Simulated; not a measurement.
Li2MoF6: Quadrupolar parameters

The cell is a COD entry whose atoms were relaxed with PBE, the cell held.

```xyz
18
Lattice="4.6863 0.0000 0.0000 0.0000 4.6863 0.0000 0.0000 0.0000 9.1910" Properties=species:S:1:pos:R:3 pbc="T T T"
Li    0.0000    0.0000    3.0824
Li    2.3432    2.3432    7.6779
Li    2.3432    2.3432    1.5131
Li    0.0000    0.0000    6.1086
Mo    0.0000    0.0000    0.0000
Mo    2.3432    2.3432    4.5955
F     1.4259    1.4259    3.1005
F     0.9172    3.7690    7.6960
F     3.2604    3.2604    3.1005
F     3.7691    0.9173    7.6960
F     3.7690    0.9172    1.4950
F     3.2604    3.2604    6.0905
F     0.9173    3.7691    1.4950
F     1.4259    1.4259    6.0905
F     1.3818    1.3818    0.0000
F     0.9613    3.7250    4.5955
F     3.3045    3.3045    0.0000
F     3.7250    0.9613    4.5955
```

Atoms are numbered from 1 in the order listed; like atoms form one site, named after its first atom.

Method: Kohn–Sham DFT, r2SCAN, plane waves and PAW, scalar-relativistic, collinear spin, 500 eV cutoff, Γ-centred 7×7×4 k-points, Fermi–Dirac smearing 0.05 eV. Start moments as typed (μB): 2 on each Mo, none on the rest.

C_Q = eQV_zz/h, which is 24.18 MHz for Q = 1 b and V_zz = 10²¹ V/m²; η = (V_xx − V_yy)/V_zz. Directions are in the Cartesian axes of the cell vectors above, for the atom listed; none is given where the gradient is under 0.02 or η is above 0.95.

```
site  first atom                          first shell  V_zz (10²¹ V/m²)     η  direction of V_zz (x, y, z)
  Li           1                   6 F at 2.02–2.05 Å            -0.054  0.34               0.71 0.71 0.00
  Mo           5                   6 F at 1.95–1.98 Å            -15.87  0.05              0.71 -0.71 0.00
  F7           7  1 Mo at 1.98 Å, 2 Li at 2.02–2.05 Å              7.66  0.02               0.47 0.47 0.75
 F15          15       1 Mo at 1.95 Å, 2 Li at 2.03 Å             -7.68  0.97                            –
```

At F7 V_zz points along its one bond to Mo (within 1°).

The program didn't check the stability of this electronic state in full, so a lower one may lie near. Without spin–orbit coupling (the program notes it for Mo) the gradients can shift by some per cent, and by up to a factor of two, as the program warns. With these PAW files V_zz is typically within 2 to 3 % of all-electron values, but misses above 10 % occur on Li. With a gap of 0.5 eV on this mesh, small gradients can still move by 0.1 × 10²¹ V/m² or more as the k-mesh gets denser. All moments are parallel here, as the start or the cell imposes; many such compounds order antiparallel, where fields and spin densities carried over to other atoms largely cancel. The magnetic order is the one that the run reached from its start moments, not necessarily the measured one. Where η is near 1 the sign of V_zz means little.

Time and hardware: the run behind this (18 atoms in its input) took 7.1 min of wall time on one thread of Arm Neoverse V2. Launch command: `dft run input.yaml --threads 1 --pin off --max-ram 3072MiB --backend cpu --events-out ev --progress --plain --runs-dir out`. The host was shared with other jobs. The program was a development build.
